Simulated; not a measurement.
Formation energy of rocksalt-structured LaP

Method: r²SCAN, scalar-relativistic; no spin polarisation; PAW, 500 eV, 10×10×10 k-mesh, Gaussian smearing of 0.05 eV. The datasets are the program's generated set soft_2.

The start was a prototype's sites filled with these elements; the Crystallography Open Database holds the compound in this structure.

The structure is cubic, space group Fm-3m (No. 225). Conventional cell: a = 6.072 Å, b = 6.072 Å, c = 6.072 Å, α = 90.00°, β = 90.00°, γ = 90.00°. Around La (site symmetry m-3m) lie 6 P at 3.04 Å. Around P (site symmetry m-3m) lie 6 La at 3.04 Å. (Shells end 15 % past the nearest neighbour.)

The elements were computed in their standard states with the same datasets, cutoff and functional. Total energies depend on the potentials used, so only differences within one code and one set of settings carry meaning.

Energy of the relaxed cell (2 atoms, smearing extrapolated to zero): -7027.488 eV. Elements, in eV/atom: La -6264.678, P -759.165.

Problem. What is the formation energy?

Solution. [-7027.488 − (1 × -6264.678 + 1 × -759.165)] / 2 = -1.82 eV/atom, or -176 kJ per mole of atoms.

The value is for 0 K, without zero-point energy. A negative value shows stability against the elements alone, not against other compounds or structures.

Bader charges against formal ones: La +1.73 (+3), P −1.73 (−3). The cations give up 58 % of the formal charge; Bader charges stay under formal ones because the anions' density reaches into the cations' basins, the more so the higher the formal charge and the softer the anion.

Formal charges La³⁺, P³⁻ balance and leave closed shells on every ion, so a band insulator is expected, and the gap is 0.11 eV (close to the smearing width).

These numbers lack spin–orbit coupling.

Timing: the r2SCAN single point behind this (2 atoms in its input) took 4.9 s of wall time on 2 threads of AMD EPYC 9R45 (Zen 5), with a peak memory of 0.55 GiB. Command: `dft run input.yaml --threads 2 --pin off --max-ram 3072MiB --backend cpu --events-out ev --progress --plain --runs-dir out`. The host was shared with other jobs. The program was a development build.
